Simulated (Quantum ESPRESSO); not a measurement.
# CsHg2S2 (Cmmm) in Quantum ESPRESSO: reference runs

How does CsHg2S2 come out in PBE? The cell is run as given.

Everything below comes from runs of Quantum ESPRESSO 7.5. Logs are shortened: lines on timing, memory, paths and dates and some standing lists are left out, and cuts for length are marked.

### 1 The crystal as given

It takes space group Cmmm (No. 65, orthorhombic). Conventional cell: a = 5.734 Å, b = 9.376 Å, c = 5.633 Å, α = 90.00°, β = 90.00°, γ = 90.00°. Cs (site symmetry mmm) has 4 S at 2.75 Å as nearest neighbours. Around Hg (site symmetry m2m) lie 1 Hg at 2.25 Å. S (site symmetry 2/m) has 2 Cs at 2.75 Å and 2 S at 2.87 Å as nearest neighbours.

The cell was built by a generator and needn't be a form met in nature.

### 2 Single point, PBE

pw.in

```
&CONTROL
  calculation = 'scf'
  prefix = 'pwscf'
  outdir = './tmp'
  pseudo_dir = './pseudo'
  tprnfor = .true.
  tstress = .true.
  disk_io = 'nowf'
/
&SYSTEM
  ibrav = 0
  nat = 5
  ntyp = 3
  ecutwfc = 60
  ecutrho = 440
  nbnd = 41
  occupations = 'smearing'
  smearing = 'fd'
  degauss = 0.00367493
/
&ELECTRONS
  conv_thr = 1d-09
  electron_maxstep = 120
  mixing_beta = 0.5
/
ATOMIC_SPECIES
Cs   132.9055 Cs_pbe_v1.uspp.F.UPF
Hg   200.5920 Hg_ONCV_PBE-1.0.oncvpsp.upf
S     32.0600 s_pbe_v1.4.uspp.F.UPF
CELL_PARAMETERS angstrom
   2.8667954200   -4.6878452200    0.0000000000
   2.8667954200    4.6878452200    0.0000000000
   0.0000000000    0.0000000000    5.6326308900
ATOMIC_POSITIONS crystal
Cs     0.0000000000    0.0000000000    0.0000000000
Hg     0.6201222000    0.3798778000    0.5000000000
Hg     0.3798778000    0.6201222000    0.5000000000
S      0.0000000000    0.5000000000    0.0000000000
S      0.5000000000    0.0000000000    0.0000000000
K_POINTS automatic
6 6 5 0 0 0
```

Potentials or basis: SSSP 1.3 efficiency PBE.

Started as:

```bash
$ OMP_NUM_THREADS=1 pw.x -in pw.in > pw.out
```

pw.out:

```text
This program is part of the open-source Quantum ESPRESSO suite
     for quantum simulation of materials; please cite
[... 9 lines left out ...]
     --------------------
     sticks:   dense  smooth     PW     G-vecs:    dense   smooth      PW
     Sum        3359    1837    533               159233    64189   10133

     Using Slab Decomposition

     bravais-lattice index     =            0
     lattice parameter (alat)  =      10.3839  a.u.
     unit-cell volume          =    1021.6634 (a.u.)^3
     number of atoms/cell      =            5
     number of atomic types    =            3
     number of electrons       =        61.00
     number of Kohn-Sham states=           41
     kinetic-energy cutoff     =      60.0000  Ry
     charge density cutoff     =     440.0000  Ry
     scf convergence threshold =      1.0E-09
     mixing beta               =       0.5000
     number of iterations used =            8  plain     mixing
     Exchange-correlation=  SLA  PW   PBX  PBC
                           (   1   4   3   4   0   0   0)

     celldm(1)=  10.383939  celldm(2)=   0.000000  celldm(3)=   0.000000
     celldm(4)=   0.000000  celldm(5)=   0.000000  celldm(6)=   0.000000

     crystal axes: (cart. coord. in units of alat)
               a(1) = (   0.521715  -0.853120   0.000000 )
               a(2) = (   0.521715   0.853120   0.000000 )
               a(3) = (   0.000000   0.000000   1.025057 )

     reciprocal axes: (cart. coord. in units 2 pi/alat)
               b(1) = (  0.958377 -0.586084  0.000000 )
               b(2) = (  0.958377  0.586084 -0.000000 )
               b(3) = ( -0.000000  0.000000  0.975555 )

     PseudoPot. # 1 for Cs read from file:
     Cs_pbe_v1.uspp.F.UPF
     Pseudo is Ultrasoft + core correction, Zval =  9.0
     Generated by new atomic code, or converted to UPF format
     Using radial grid of  905 points,  6 beta functions with:
                l(1) =   0
                l(2) =   0
                l(3) =   1
                l(4) =   1
                l(5) =   2
                l(6) =   2
     Q(r) pseudized with  6 coefficients,  rinner =    1.500   1.500   1.500
                                                       1.500   1.500

     PseudoPot. # 2 for Hg read from file:
     Hg_ONCV_PBE-1.0.oncvpsp.upf
     Pseudo is Norm-conserving, Zval = 20.0
     Generated using ONCVPSP code by D. R. Hamann
     Using radial grid of 1262 points,  8 beta functions with:
                l(1) =   0
                l(2) =   0
                l(3) =   1
                l(4) =   1
                l(5) =   2
                l(6) =   2
                l(7) =   3
                l(8) =   3

     PseudoPot. # 3 for S  read from file:
     s_pbe_v1.4.uspp.F.UPF
     Pseudo is Ultrasoft + core correction, Zval =  6.0
     Generated by new atomic code, or converted to UPF format
     Using radial grid of  907 points,  6 beta functions with:
                l(1) =   0
                l(2) =   0
                l(3) =   1
                l(4) =   1
                l(5) =   2
                l(6) =   2
     Q(r) pseudized with  8 coefficients,  rinner =    1.300   1.300   1.300
                                                       1.300   1.300

     atomic species   valence    mass     pseudopotential
     Cs                9.00   132.90550     Cs( 1.00)
     Hg               20.00   200.59200     Hg( 1.00)
     S                 6.00    32.06000     S ( 1.00)

      8 Sym. Ops., with inversion, found

   Cartesian axes

     site n.     atom                  positions (alat units)
         1        Cs     tau(   1) = (   0.0000000   0.0000000   0.0000000  )
         2        Hg     tau(   2) = (   0.5217151  -0.2049572   0.5125285  )
         3        Hg     tau(   3) = (   0.5217151   0.2049572   0.5125285  )
         4        S      tau(   4) = (   0.2608576   0.4265599   0.0000000  )
         5        S      tau(   5) = (   0.2608576  -0.4265599   0.0000000  )

     number of k points=    39  Fermi-Dirac smearing, width (Ry)=  0.0037
                       cart. coord. in units 2pi/alat
        k(    1) = (   0.0000000   0.0000000   0.0000000), wk =   0.0111111
        k(    2) = (   0.0000000   0.0000000   0.1951111), wk =   0.0222222
        k(    3) = (   0.0000000   0.0000000   0.3902222), wk =   0.0222222
        k(    4) = (   0.1597296   0.0976807   0.0000000), wk =   0.0444444
        k(    5) = (   0.1597296   0.0976807   0.1951111), wk =   0.0888889
        k(    6) = (   0.1597296   0.0976807   0.3902222), wk =   0.0888889
[... 31 lines left out ...]
        k(   38) = (  -0.9583774   0.0000000   0.1951111), wk =   0.0222222
        k(   39) = (  -0.9583774   0.0000000   0.3902222), wk =   0.0222222

     Dense  grid:   159233 G-vectors     FFT dimensions: (  72,  72,  72)

     Smooth grid:    64189 G-vectors     FFT dimensions: (  54,  54,  54)

     Initial potential from superposition of free atoms

     starting charge      60.9604, renormalised to      61.0000
     Starting wfcs are   41 randomized atomic wfcs

     Self-consistent Calculation

     iteration #  1     ecut=    60.00 Ry     beta= 0.50
     Davidson diagonalization with overlap
     ethr =  1.00E-02,  avg # of iterations =  7.4

     total energy              =    -730.79092439 Ry
     estimated scf accuracy    <       1.03868598 Ry

     iteration #  2     ecut=    60.00 Ry     beta= 0.50
     Davidson diagonalization with overlap
     ethr =  1.70E-03,  avg # of iterations =  4.7

     total energy              =    -731.03703179 Ry
     estimated scf accuracy    <       1.45216831 Ry

     iteration #  3     ecut=    60.00 Ry     beta= 0.50
     Davidson diagonalization with overlap
     ethr =  1.70E-03,  avg # of iterations =  2.0

     total energy              =    -731.27466370 Ry
     estimated scf accuracy    <       0.00965674 Ry

     iteration #  4     ecut=    60.00 Ry     beta= 0.50
     Davidson diagonalization with overlap
     ethr =  1.58E-05,  avg # of iterations = 10.4

     total energy              =    -731.27688195 Ry
     estimated scf accuracy    <       0.00207303 Ry

     iteration #  5     ecut=    60.00 Ry     beta= 0.50
     Davidson diagonalization with overlap
     ethr =  3.40E-06,  avg # of iterations =  3.4
[... 15 lines left out ...]
     total energy              =    -731.27734955 Ry
     estimated scf accuracy    <       0.00000121 Ry

     iteration #  8     ecut=    60.00 Ry     beta= 0.50
     Davidson diagonalization with overlap
     ethr =  1.99E-09,  avg # of iterations =  3.0

     total energy              =    -731.27734996 Ry
     estimated scf accuracy    <       0.00000006 Ry

     iteration #  9     ecut=    60.00 Ry     beta= 0.50
     Davidson diagonalization with overlap
     ethr =  9.12E-11,  avg # of iterations =  6.4

     total energy              =    -731.27735002 Ry
     estimated scf accuracy    <          6.4E-09 Ry

     iteration # 10     ecut=    60.00 Ry     beta= 0.50
     Davidson diagonalization with overlap
     ethr =  1.05E-11,  avg # of iterations =  4.2

     End of self-consistent calculation

          k = 0.0000 0.0000 0.0000 (  8043 PWs)   bands (ev):

  -107.7675-107.7201 -56.5852 -56.0795 -56.0264 -56.0172 -55.9678 -55.9631
   -13.5902  -4.9772  -3.6584  -2.0710  -2.0029  -1.0536  -0.7727  -0.6589
    -0.5444   0.4453   0.5327   0.8675   0.9411   1.3904   1.6728   1.7008
     2.2546   3.8374   4.8531   6.5295   7.6757   8.0446   8.6191   9.1860
     9.2487  11.3119  11.6225  11.8348  11.8522  11.8535  12.2840  12.7118
    12.7387

          k = 0.0000 0.0000 0.1951 (  8014 PWs)   bands (ev):

  -107.7675-107.7201 -56.5852 -56.0795 -56.0264 -56.0172 -55.9678 -55.9631
   -13.5894  -4.9643  -3.6609  -2.0762  -1.9999  -1.0470  -0.7638  -0.6812
    -0.6233   0.4516   0.5577   0.9042   0.9586   1.3756   1.6452   1.7389
     2.1619   3.8368   5.1949   6.3852   7.6997   7.9477   8.3433   9.2027
     9.5490  10.2849  10.6765  11.6075  12.0368  12.4837  13.1357  13.5727
    13.7161

          k = 0.0000 0.0000 0.3902 (  8016 PWs)   bands (ev):

  -107.7675-107.7201 -56.5852 -56.0795 -56.0264 -56.0172 -55.9678 -55.9631
   -13.5881  -4.9429  -3.6650  -2.0854  -1.9952  -1.0350  -0.7489  -0.7406
    -0.7174   0.4546   0.5970   0.9713   0.9856   1.3448   1.6331   1.7703
     2.0327   3.8370   5.8627   6.1731   7.6183   7.7438   8.1965   8.9868
     9.2473  10.0750  10.4132  11.3162  12.1993  12.8244  13.9729  15.1686
    15.2581

          k = 0.1597 0.0977 0.0000 (  8013 PWs)   bands (ev):

  -107.7675-107.7201 -56.5851 -56.0796 -56.0264 -56.0171 -55.9679 -55.9632
   -13.5816  -5.0478  -3.9774  -2.0689  -1.6173  -0.8775  -0.7670  -0.6361
    -0.5467   0.4584   0.5411   0.8844   0.9444   1.4376   1.6560   1.7429
     2.3289   4.0497   4.8830   6.3424   7.1392   7.5706   8.0863   8.5825
     9.4405  10.5924  11.2834  11.8080  12.2004  12.4922  12.9775  13.3566
    13.5468
[... 264 lines left out ...]
  -107.7675-107.7201 -56.5847 -56.0802 -56.0264 -56.0165 -55.9683 -55.9632
   -13.5431  -5.8061  -4.0536  -2.0624  -0.8847  -0.7901  -0.4024  -0.0463
     0.1554   0.4219   0.4528   0.9362   0.9848   1.5342   1.6775   1.8436
     2.2009   3.9205   4.7152   5.4623   5.8724   6.4106   6.4418   9.0819
     9.3831  10.2696  10.7442  12.1627  13.4268  13.6770  13.9760  14.6492
    14.8371

          k =-0.0000-0.3907 0.1951 (  8013 PWs)   bands (ev):

  -107.7675-107.7201 -56.5847 -56.0802 -56.0264 -56.0165 -55.9683 -55.9632
   -13.5425  -5.7975  -4.0576  -2.0627  -0.8778  -0.7784  -0.4735  -0.0379
     0.1312   0.4664   0.4746   0.9388   0.9968   1.5551   1.6728   1.8512
     2.2632   3.5932   4.5047   5.8655   5.8932   6.1519   6.5453   9.1823
     9.6741  10.3030  11.1148  12.4386  13.1502  13.4398  13.7633  14.9628
    15.1346

          k =-0.0000-0.3907 0.3902 (  8041 PWs)   bands (ev):

  -107.7675-107.7201 -56.5847 -56.0802 -56.0264 -56.0165 -55.9683 -55.9632
   -13.5414  -5.7836  -4.0639  -2.0632  -0.8660  -0.7467  -0.5924  -0.0261
     0.0946   0.5084   0.5384   0.9408   1.0164   1.6244   1.6641   1.7817
     2.4123   3.3156   4.1724   5.7291   5.7757   5.9277   7.5736   9.2331
    10.1209  10.3809  10.8927  12.9457  13.4499  13.4822  14.1093  14.4890
    15.0670

          k =-0.9584 0.0000 0.0000 (  8024 PWs)   bands (ev):

  -107.7675-107.7202 -56.5845 -56.0804 -56.0263 -56.0162 -55.9685 -55.9633
   -13.5271  -6.0034  -4.1549  -2.0605  -0.9171  -0.8039  -0.3352   0.3941
     0.4501   0.5826   0.7595   1.0148   1.0308   1.4683   1.7713   1.9675
     2.1106   3.5816   4.6890   5.1336   5.2513   5.6094   6.4140   8.9446
     9.2217   9.9832  10.5580  13.5637  14.2110  14.6695  15.0969  15.1588
    15.2138

          k =-0.9584 0.0000 0.1951 (  8018 PWs)   bands (ev):

  -107.7675-107.7202 -56.5845 -56.0804 -56.0263 -56.0162 -55.9685 -55.9633
   -13.5264  -5.9956  -4.1591  -2.0604  -0.9130  -0.7886  -0.4044   0.4364
     0.4816   0.5761   0.7824   1.0029   1.0086   1.5080   1.7716   1.9276
     2.2692   3.5040   3.8484   5.2757   5.3066   6.0716   6.3179   9.2332
     9.4211  10.1093  11.1235  13.6596  14.1835  14.2420  14.3692  15.0002
    15.2246

          k =-0.9584 0.0000 0.3902 (  8058 PWs)   bands (ev):

  -107.7675-107.7202 -56.5845 -56.0804 -56.0263 -56.0162 -55.9685 -55.9633
   -13.5255  -5.9828  -4.1658  -2.0603  -0.9062  -0.7462  -0.5285   0.4993
     0.5329   0.5740   0.8400   0.9388   0.9988   1.6211   1.7719   1.8036
     2.6850   3.1905   3.3169   4.9022   5.3156   5.6471   7.6130   9.2528
    10.0762  10.6790  11.4050  12.6022  13.7668  14.3944  14.9466  15.0492
    15.1663

     the Fermi energy is     7.4807 ev

!    total energy              =    -731.27735002 Ry
     estimated scf accuracy    <          5.3E-10 Ry
     smearing contrib. (-TS)   =      -0.00153238 Ry
     internal energy E=F+TS    =    -731.27581765 Ry

     The total energy is F=E-TS. E is the sum of the following terms:
     one-electron contribution =    -499.50782295 Ry
     hartree contribution      =     256.95628718 Ry
     xc contribution           =    -102.18408955 Ry
     ewald contribution        =    -386.54019232 Ry

     convergence has been achieved in  10 iterations

     Forces acting on atoms (cartesian axes, Ry/au):

     atom    1 type  1   force =     0.00000000    0.00000000    0.00000000
     atom    2 type  2   force =     0.00000000   -0.33575290    0.00000000
     atom    3 type  2   force =    -0.00000000    0.33575290    0.00000000
     atom    4 type  3   force =     0.00000000    0.00000000    0.00000000
     atom    5 type  3   force =     0.00000000    0.00000000    0.00000000

     Total force =     0.474826     Total SCF correction =     0.000007

     Computing stress (Cartesian axis) and pressure

          total   stress  (Ry/bohr**3)                   (kbar)     P=      113.28
   0.00020928   0.00000000   0.00000000           30.79        0.00        0.00
  -0.00000000   0.00231950   0.00000000           -0.00      341.21        0.00
   0.00000000   0.00000000  -0.00021857            0.00        0.00      -32.15

=------------------------------------------------------------------------------=
   JOB DONE.
=------------------------------------------------------------------------------=
```

Run time: 3.4 min. Hardware: 1 thread of Intel Xeon 6975P-C (Granite Rapids), shared host; peak memory 0.83 GiB.

What came out:

| Property | Result |
| --- | --- |
| Free energy | -9949.5352 eV |
| Pressure | 11.3 GPa |
| Largest force | 8.633 eV/Å |
| Band gap on the k mesh | none (metal or under the smearing width) |

Forces in eV/Å, atoms in the order of the input:
```
Cs   0.000  0.000  0.000
Hg   0.000 -8.633  0.000
Hg   0.000  8.633  0.000
S    0.000  0.000  0.000
S    0.000  0.000  0.000
```

Levels at points of the mesh, in eV from the Fermi level:
| k point | band 29 | band 30 | band 31 | band 32 | band 33 | band 34 |
| --- | --- | --- | --- | --- | --- | --- |
| (0.00, 0.00, 0.00) | 0.19 | 0.56 | 1.14 | 1.71 | 1.77 | 3.83 |
| (0.00, -0.50, 0.00) | -1.77 | -1.40 | -1.23 | 0.59 | 2.15 | 2.15 |
| (-0.50, -0.50, 0.00) | -2.23 | -1.87 | -1.07 | 1.46 | 1.74 | 2.50 |

Caveat: forces of over 1 eV/Å show positions far from the minimum, so gaps and moduli don't describe the material at rest.
